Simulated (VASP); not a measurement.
# ScAlN2 (Pmc2_1) in VASP: notebook

The runs below take ScAlN2 through relaxation of cell and atoms, with PBEsol.

Everything below comes from runs of VASP 6.6.1. Logs are shortened: lines on timing, memory, paths and dates and some standing lists are left out, and cuts for length are marked.

### 1 Starting point

It takes space group Pmc2_1 (No. 26, orthorhombic). The conventional cell has a = 3.360 Å, b = 5.820 Å, c = 5.377 Å, α = 90.00°, β = 90.00°, γ = 90.00°. Sc (site symmetry m) is surrounded by 4 N at 2.04 Å. Around Al (site symmetry m) lie 4 N at 2.04 Å. Around N (site symmetry m) lie 2 Sc at 2.04 Å and 2 Al at 2.04 Å. Around N (site symmetry m) lie 2 Al at 2.04 Å and 2 Sc at 2.04 Å.

The cell was built by a generator and needn't be a form met in nature.

### 2 Relaxation of cell and atoms, PBEsol

The input, INCAR:

```
SYSTEM = ScAlN2
ALGO     = Normal         ! electronic algorithm
EDIFF    = 1E-6           ! SCF threshold, eV
EDIFFG   = -0.01          ! ionic threshold
ENCUT    = 600            ! plane-wave cutoff, eV
GGA      = PS             ! functional
IBRION   = 2              ! ionic algorithm
ISIF     = 3              ! what is computed and relaxed
ISMEAR   = 0              ! smearing method
KPAR     = 4            
LASPH    = .TRUE.         ! aspherical terms in the spheres
LCHARG   = .FALSE.        ! write CHGCAR
LREAL    = .FALSE.        ! projectors in reciprocal space
LWAVE    = .FALSE.        ! write WAVECAR
NELM     = 80             ! most SCF steps
NSW      = 90             ! ionic steps
PREC     = Accurate       ! precision mode
SIGMA    = 0.03           ! smearing width, eV
```

The input, KPOINTS:

```
k-points
0
G
  8 6 6
  0 0 0
```

The input, POSCAR:

```
ScAlN2
1.0
    1.6801974300      2.9101873200      0.0000000000
    0.0000000000      0.0000000000      5.3768476900
    5.0405923000     -2.9101873200      0.0000000000
Sc Al N
2 2 4
Direct
    0.5000000000      0.0000000000      0.8333333300
    0.5000000000      0.5000000000      0.1666666700
    0.0000000000      0.0000000000      0.3333333300
    0.0000000000      0.5000000000      0.6666666700
    0.5000000000      0.3800000000      0.8333333300
    0.0000000000      0.3800000000      0.3333333300
    0.5000000000      0.8800000000      0.1666666700
    0.0000000000      0.8800000000      0.6666666700
```

Potentials or basis: VASP PAW PBE potentials, release 64 (Sc_sv, Al, N).

On the command line:

```
$ cat potpaw_PBE.64/Sc_sv/POTCAR potpaw_PBE.64/Al/POTCAR potpaw_PBE.64/N/POTCAR > POTCAR
$ mpirun -np 4 vasp_std > vasp.out
```

OUTCAR:

```text
SYSTEM = ScAlN2
   EDIFF = 1E-6
   EDIFFG = -0.01
   ENCUT = 600
   GGA = PS
   IBRION = 2
   ISIF = 3
   ISMEAR = 0
   LASPH = .TRUE.
   LREAL = .FALSE.
   NELM = 80
   NSW = 90
   PREC = Accurate

 ion  position               nearest neighbor table
   1  0.500  0.000  0.833-   5 2.04   8 2.04   8 2.04   7 2.04   4 3.32   4 3.32   4 3.32   4 3.32
                             2 3.32   2 3.32   3 3.36   3 3.36   3 3.36   3 3.36
   2  0.500  0.500  0.167-   7 2.04   6 2.04   6 2.04   5 2.04   3 3.32   3 3.32   3 3.32   3 3.32
                             1 3.32   1 3.32   4 3.36   4 3.36   4 3.36   4 3.36
   3  0.000  0.000  0.333-   6 2.04   7 2.04   7 2.04   8 2.04   2 3.32   2 3.32   2 3.32   2 3.32
                             4 3.32   4 3.32   1 3.36   1 3.36   1 3.36   1 3.36
   4  0.000  0.500  0.667-   8 2.04   5 2.04   5 2.04   6 2.04   1 3.32   1 3.32   1 3.32   1 3.32
                             3 3.32   3 3.32   2 3.36   2 3.36   2 3.36   2 3.36
   5  0.500  0.380  0.833-   1 2.04   4 2.04   4 2.04   2 2.04
   6  0.000  0.380  0.333-   3 2.04   2 2.04   2 2.04   4 2.04
   7  0.500  0.880  0.167-   2 2.04   3 2.04   3 2.04   1 2.04
   8  0.000  0.880  0.667-   4 2.04   1 2.04   1 2.04   3 2.04

  LATTYP: Found a simple orthorhombic cell.
 ALAT       =     3.3603948639
 B/A-ratio  =     1.6000642507
 C/A-ratio  =     1.7320508088

  Lattice vectors:

 A1 = (   1.6801974300,   2.9101873200,   0.0000000000)
 A2 = (   0.0000000000,   0.0000000000,   5.3768476900)
 A3 = (   5.0405923000,  -2.9101873200,   0.0000000000)

Analysis of symmetry for initial positions (statically):
=====================================================================
 Subroutine PRICEL returns:
 Original cell was already a primitive cell.

 Routine SETGRP: Setting up the symmetry group for a
 simple orthorhombic supercell.

 Subroutine GETGRP returns: Found  4 space group operations
 (whereof  2 operations were pure point group operations)
 out of a pool of  8 trial point group operations.

The static configuration has the point symmetry C_1h.
 The point group associated with its full space group is C_2v.

Analysis of symmetry for dynamics (positions and initial velocities):
=====================================================================
 Subroutine PRICEL returns:
 Original cell was already a primitive cell.

 Routine SETGRP: Setting up the symmetry group for a
 simple orthorhombic supercell.

 Subroutine GETGRP returns: Found  4 space group operations
 (whereof  2 operations were pure point group operations)
 out of a pool of  8 trial point group operations.

The dynamic configuration has the point symmetry C_1h.
 The point group associated with its full space group is C_2v.
[... 133 lines left out ...]
  Fermi-wavevector in a.u.,A,eV,Ry     =   1.260469  2.381941 21.616701  1.588783
  Thomas-Fermi vector in A             =   2.393977
   LORBIT       =      0    0 simple, 1 ext, 2 COOP (PROOUT), +10 PAW based schemes
   GGA     = PS    functional components
   LHFCALC =     F    Hartree Fock is set to
   AEXX    =    0.0000 exact exchange contribution
   IVDW    =     0    specifies the selected vdW correction
   LEPSILON=     F    determine dielectric tensor
   LRPA    =     F    only Hartree local field effects (RPA)
 conjugate gradient relaxation of ions
 non-spin polarized calculation
 Gauss-broadening in eV      SIGMA  =   0.03
  energy-cutoff  :      600.00
  volume of cell :      105.16
 maximum number of plane-waves:      3536
 NGX is ok and might be reduce to    28
   NGX = 13   NGY = 21   NGZ = 23

--------------------------------------- Ionic step        1  -------------------------------------------

 number of electron      47.9999996 magnetization

 Free energy of the ion-electron system (eV)
  ---------------------------------------------------
  ext. energy  EPLUGINS =         0.00000000
  ---------------------------------------------------
  free energy    TOTEN  =       -67.20683761 eV

  energy without entropy =      -67.20683761  energy(sigma->0) =      -67.20683761

------------------------ aborting loop because EDIFF is reached ----------------------------------------

  FORCE on cell =-STRESS in cart. coord.  units (eV):
  Direction    XX          YY          ZZ          XY          YZ          ZX
  --------------------------------------------------------------------------------------
  -------------------------------------------------------------------------------------
  Total       -4.4853522     -4.6651106     -6.2674021     -0.1556753      0.0000000      0.0000000
  in kB      -68.3342044    -71.0728183    -95.4836815     -2.3717091      0.0000000      0.0000000
  external PRESSURE =     -78.2969014 kB  Pullay stress =       0.0000000 kB
[... 107 lines left out ...]
  FREE ENERGIE OF THE ION-ELECTRON SYSTEM (eV)
  ---------------------------------------------------
  free  energy   TOTEN  =       -68.1286397822 eV

  energy  without entropy=      -68.1286397822  energy(sigma->0) =      -68.12863978

[... ionic steps 4 to 34 ...]

--------------------------------------- Ionic step       35  -------------------------------------------

 number of electron      47.9999993 magnetization

------------------------ aborting loop because EDIFF is reached ----------------------------------------
[... 79 lines left out ...]
--------------------------------------- Ionic step       37  -------------------------------------------

 number of electron      47.9999993 magnetization

 Free energy of the ion-electron system (eV)
  ---------------------------------------------------
  ext. energy  EPLUGINS =         0.00000000
  ---------------------------------------------------
  free energy    TOTEN  =       -68.35942567 eV

  energy without entropy =      -68.35942567  energy(sigma->0) =      -68.35942567

 E-fermi :   5.7351     XC(G=0): -11.1664

 val. band max:        5.5707713541   @ k =   0.0000   0.0000   0.0000
 cond. band min:       7.2729821428   @ k =   0.3750   0.0000   0.0000
 fundamental gap:      1.7022107887
 Fermi energy:         5.7351370195

 k-point     1 :       0.0000    0.0000    0.0000
  band No.  band energies     occupation
      1     -42.1394      2.00000
      2     -42.0960      2.00000
      3     -21.0526      2.00000
      4     -21.0386      2.00000
      5     -20.9382      2.00000
      6     -20.9006      2.00000
[... 757 lines left out ...]
     28       9.4044      0.00000
     29       9.8263      0.00000

 [... further k-points ...]
[... 5 lines left out ...]
  --------------------------------------------------------------------------------------
  -------------------------------------------------------------------------------------
  Total        0.0176522      0.0177934     -0.0426490      0.0001223     -0.0000000     -0.0000000
  in kB        0.3017094      0.3041223     -0.7289503      0.0020897     -0.0000000     -0.0000000
  external PRESSURE =      -0.0410395 kB  Pullay stress =       0.0000000 kB
[... 23 lines left out ...]
  FREE ENERGIE OF THE ION-ELECTRON SYSTEM (eV)
  ---------------------------------------------------
  free  energy   TOTEN  =       -68.3594256697 eV

  energy  without entropy=      -68.3594256697  energy(sigma->0) =      -68.35942567

 reached required accuracy - stopping structural energy minimisation
```

OSZICAR:

```text
N       E                     dE             d eps       ncg     rms          rms(c)
DAV:   1     0.754526537646E+03    0.75453E+03   -0.23652E+04  4640   0.186E+03
DAV:   2     0.688514169483E+02   -0.68568E+03   -0.67393E+03  5792   0.603E+02
DAV:   3    -0.702240438678E+02   -0.13908E+03   -0.13337E+03  7941   0.239E+02
DAV:   4    -0.804033754225E+02   -0.10179E+02   -0.10123E+02  7328   0.642E+01
[... 320 lines left out ...]
DAV:   1    -0.683594036757E+02   -0.43081E-04   -0.40977E-02  5664   0.260E+00    0.759E-02
DAV:   2    -0.683594748688E+02   -0.71193E-04   -0.21660E-03  6039   0.394E-01    0.446E-02
DAV:   3    -0.683594303055E+02    0.44563E-04   -0.14293E-04  7544   0.122E-01    0.135E-02
DAV:   4    -0.683594259683E+02    0.43372E-05   -0.16126E-05  6971   0.390E-02    0.626E-03
DAV:   5    -0.683594256697E+02    0.29864E-06   -0.17133E-06  3535   0.146E-02
  37 F= -.68359426E+02 E0= -.68359426E+02  d E =-.652873E-04
```

CONTCAR:

```text
ScAlN2
   1.00000000000000
     1.6961548096783656    2.9378263125387218   -0.0000000000000000
    -0.0000000000000000    0.0000000000000000    4.5360837670956933
     5.2756395312428976   -3.0458919021937430    0.0000000000000000
  Sc              Al              N
     2     2     4
Direct
     0.5000000000000754    0.9513632820996425    0.8254940513151643
     0.4999999999999244    0.4513632820996427    0.1745059486848359
     0.0000000000000207    0.9736543211532159    0.3397499028457372
     0.9999999999999792    0.4736543211532160    0.6602500971542629
     0.5000000000001786    0.4312765387183867    0.8189564103850870
     0.9999999999998763    0.4037058580287596    0.3575230810141087
     0.4999999999998214    0.9312765387183866    0.1810435896149128
     0.0000000000001236    0.9037058580287597    0.6424769189858913

  0.00000000E+00  0.00000000E+00  0.00000000E+00
  0.00000000E+00  0.00000000E+00  0.00000000E+00
  0.00000000E+00  0.00000000E+00  0.00000000E+00
  0.00000000E+00  0.00000000E+00  0.00000000E+00
  0.00000000E+00  0.00000000E+00  0.00000000E+00
  0.00000000E+00  0.00000000E+00  0.00000000E+00
  0.00000000E+00  0.00000000E+00  0.00000000E+00
  0.00000000E+00  0.00000000E+00  0.00000000E+00
```

Wall time 22 min (4 MPI ranks of Intel Xeon Platinum 8259CL at 2.50GHz (Skylake/Cascade Lake), shared host); peak memory 0.45 GiB.

Results:

```
Free energy                            : -68.3594 eV
Relaxed volume                         : 11.72 Å³/atom
Relaxed cell                           : a = 3.392 Å, b = 4.536 Å, c = 6.092 Å, α = 90.00°, β = 90.00°, γ = 90.00°
Space group after relaxing (to 0.05 Å) : Pmc2_1 (No. 26)
Energy gained by relaxing              : 144.1 meV/atom
Ionic steps                            : 37
Pressure after relaxing                : 0.0 GPa
Largest force after relaxing           : 0.007 eV/Å
Band gap on the k mesh                 : 1.70 eV, indirect (least direct gap 2.28 eV)
```

Forces in eV/Å, atoms in the order of the input:
```
Sc  -0.003  0.001  0.005
Sc   0.003 -0.001  0.005
Al   0.002 -0.001 -0.006
Al  -0.002  0.001 -0.006
N    0.005 -0.003  0.002
N    0.003 -0.002 -0.001
N   -0.005  0.003  0.002
N   -0.003  0.002 -0.001
```

Step by step:
| step | energy change (eV) | largest force (eV/Å) | pressure (GPa) | volume (Å³) |
| --- | --- | --- | --- | --- |
| 1 | 0.0000 | 2.4246 | -7.83 | 105.16 |
| 2 | -0.9173 | 0.7889 | 4.08 | 95.68 |
| 3 | -0.9218 | 0.6659 | 5.37 | 94.96 |
| 4 | -1.0237 | 0.4959 | -2.20 | 98.80 |
| 5 | -1.0352 | 0.3722 | -0.50 | 97.84 |
| 6 | -1.0640 | 0.1813 | -0.38 | 97.73 |
| 7 | -1.0714 | 0.3329 | -0.27 | 97.63 |
| 8 | -1.0923 | 0.2404 | -0.18 | 97.37 |
| 9 | -1.1085 | 0.2719 | -0.03 | 96.85 |
| 10 | -1.1213 | 0.1281 | -0.06 | 96.59 |
| 11 | -1.1226 | 0.1941 | -0.07 | 96.47 |
| 12 | -1.1285 | 0.0821 | 0.07 | 96.23 |
| 13 | -1.1299 | 0.1638 | 0.19 | 96.02 |
| 14 | -1.1342 | 0.1225 | -0.24 | 96.03 |
| 15 | -1.1346 | 0.1691 | -0.43 | 96.04 |
| 16 | -1.1388 | 0.1328 | -0.22 | 95.72 |
| 17 | -1.1413 | 0.1744 | 0.13 | 95.17 |
| 18 | -1.1442 | 0.0905 | -0.03 | 94.98 |
| 19 | -1.1444 | 0.1167 | -0.08 | 94.91 |
| 20 | -1.1469 | 0.0889 | -0.03 | 94.66 |
| 21 | -1.1472 | 0.1174 | 0.00 | 94.56 |
| 22 | -1.1490 | 0.0726 | 0.03 | 94.40 |
| 23 | -1.1498 | 0.1380 | 0.11 | 94.02 |
| 24 | -1.1501 | 0.1041 | 0.08 | 94.16 |
| 25 | -1.1516 | 0.0428 | -0.20 | 94.08 |
| 26 | -1.1516 | 0.0475 | -0.22 | 94.08 |
| 27 | -1.1519 | 0.0435 | 0.17 | 93.80 |
| 28 | -1.1519 | 0.0373 | 0.10 | 93.85 |
| 29 | -1.1522 | 0.0145 | 0.04 | 93.85 |
| 30 | -1.1523 | 0.0188 | -0.01 | 93.85 |
| 31 | -1.1524 | 0.0180 | -0.02 | 93.84 |
| 32 | -1.1524 | 0.0207 | -0.03 | 93.83 |
| 33 | -1.1525 | 0.0102 | 0.02 | 93.78 |
| 34 | -1.1525 | 0.0130 | 0.04 | 93.77 |
| 35 | -1.1525 | 0.0148 | -0.05 | 93.78 |
| 36 | -1.1525 | 0.0134 | -0.03 | 93.78 |
| 37 | -1.1526 | 0.0066 | 0.00 | 93.74 |

Final structure:
```yaml
crystal:
  lattice:
    - [1.69615, 2.93783, 0.00000]
    - [0.00000, 0.00000, 4.53608]
    - [5.27564, -3.04589, 0.00000]
  atoms:
    - { symbol: Sc, position: [0.50000, 0.95136, 0.82549] }
    - { symbol: Sc, position: [0.50000, 0.45136, 0.17451] }
    - { symbol: Al, position: [0.00000, 0.97365, 0.33975] }
    - { symbol: Al, position: [0.00000, 0.47365, 0.66025] }
    - { symbol: N, position: [0.50000, 0.43128, 0.81896] }
    - { symbol: N, position: [0.00000, 0.40371, 0.35752] }
    - { symbol: N, position: [0.50000, 0.93128, 0.18104] }
    - { symbol: N, position: [0.00000, 0.90371, 0.64248] }
```

Caveat: the PAW data sets were made with another functional, which shifts forces and pressure a little. As with any semilocal functional, this PBEsol gap is likely too small.

[end of part 1 of 2]
